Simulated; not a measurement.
The calculation used DFT PBE, scalar-relativistic, plane waves, PAW. All cells share a 420 eV cutoff and Γ-centred k meshes spaced at most about 0.3 Å⁻¹ (about 0.25 or finer for metals, 2π included). No spin polarisation in the final relaxations.

Temperature and zero-point effects are left out. All come from trial cells, and lower structures may exist.

Question: Which of these relaxed structures of HfSi3 is the lowest in energy?
A.

```
Hf Si
1.0
     3.97405    0.00000    0.00000
     0.00000    3.97405    0.00000
     0.00000    0.00000    3.97405
Hf Si
1 3
Direct
  0.00000 0.00000 0.00000
  0.00000 0.50000 0.50000
  0.50000 0.00000 0.50000
  0.50000 0.50000 0.00000
```

B.

```
Hf Si
1.0
     0.00000    3.22855    3.22855
     3.22855    0.00000    3.22855
     3.22855    3.22855    0.00000
Hf Si
1 3
Direct
  0.00000 0.00000 0.00000
  0.25000 0.25000 0.25000
  0.75000 0.75000 0.75000
  0.50000 0.50000 0.50000
```

C.

```
Hf Si
1.0
     2.81198    0.00000    0.00000
     0.00000    4.72341    0.00000
     0.00000    0.00000    5.32787
Hf Si
1 3
Cartesian
  1.4060 0.0000 2.6639
  1.4060 0.0000 0.0000
  1.4060 2.3617 1.2435
  1.4060 2.3617 4.0844
```

D.

```
Hf Si
1.0
     1.82545   -2.24557    0.00000
     1.82545    2.24557    0.00000
     0.00000    0.00000    7.89656
Hf Si
1 3
Direct
  0.00000 0.00000 0.00000
  0.50000 0.50000 0.74172
  0.00000 0.00000 0.50000
  0.50000 0.50000 0.25828
```

Answer: A. It has the Cu3Au (L1_2) type, space group Pm-3m (No. 221); the next, D, with Hf and Si ordered on fcc sites, space group Cmmm (No. 65), lies 146 meV/atom higher. Counting Si atoms around Hf (those within 1.25 times the shortest such distance or 1.15 times the sum of covalent radii, 1.27 where that leaves under three; a plus sign parts nearer from farther groups), the lowest has Hf 12 and the next has Hf 4+4.

These runs have no spin–orbit coupling, which can matter for Hf. Cells relaxed within their symmetry can be saddle points. Some candidate types were left out of the draw beforehand, so a known form may be missing.

Run times: 4 of the runs behind this (PBE cell relaxation; inputs of 4 atoms) took 57 s to 5.3 min of wall time each, on one thread of Intel Xeon at 2.5 GHz (Skylake/Cascade Lake). Launch command: `dft run input.yaml --threads 1 --pin off --max-ram 2560MiB --backend cpu --events-out ev --progress --plain --runs-dir out`. The hosts were shared, so the times are rough. The program was a development build.
